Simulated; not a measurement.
Two states of CrAuS₂

```
CELL_PARAMETERS angstrom
1.73039 3.04984 -0.02846
-1.74216 3.05663 0.01348
-1.82440 1.00336 7.15037
ATOMIC_POSITIONS crystal
Au 0.90276 0.30050 0.48909
Cr 0.40203 0.39340 0.01258
S 0.93264 0.05736 0.83864
S 0.58273 0.62153 0.18011
```

Method: r2SCAN; PAW, plane waves to 500 eV, 6×6×3 (shifted by 0, 0.5, 0.5 steps) mesh, fermi-dirac occupations (width 0.073 eV), atoms fixed.

State A: Cr2 up (collinear spin). State B: no moments (no spin polarisation).

**Question.** Compare the two self-consistent states.

**Answer.** State A is lower by 204.0 meV an atom at zero smearing; in free energy at this smearing B lies +198.0 meV an atom from A.

```json
{"state": "A", "free energy (meV/atom)": "0.0", "largest moment in a small sphere (μB)": "2.14", "net moment (μB/cell)": "2.91", "gap on mesh (eV)": "metal", "pressure (GPa)": "13.8", "largest force (eV/Å)": "8.05"}
{"state": "B", "free energy (meV/atom)": "198.0", "largest moment in a small sphere (μB)": "0.00", "net moment (μB/cell)": "0.00", "gap on mesh (eV)": "metal", "pressure (GPa)": "6.4", "largest force (eV/Å)": "6.35"}
```

Origin: a strained cell with displaced atoms, so it need not be a known compound. Caveats: semilocal functionals often miss the gap of such magnets; the k mesh is coarse if the cell is a metal; atoms or cell far from equilibrium; odd electron count without spin polarisation, so a magnetic state may lie lower.

Of two timed runs behind this (inputs of 4 atoms), the shorter needed 83 s of wall time and the longer 2 min, on one thread (processor not recorded). The program was a development build.
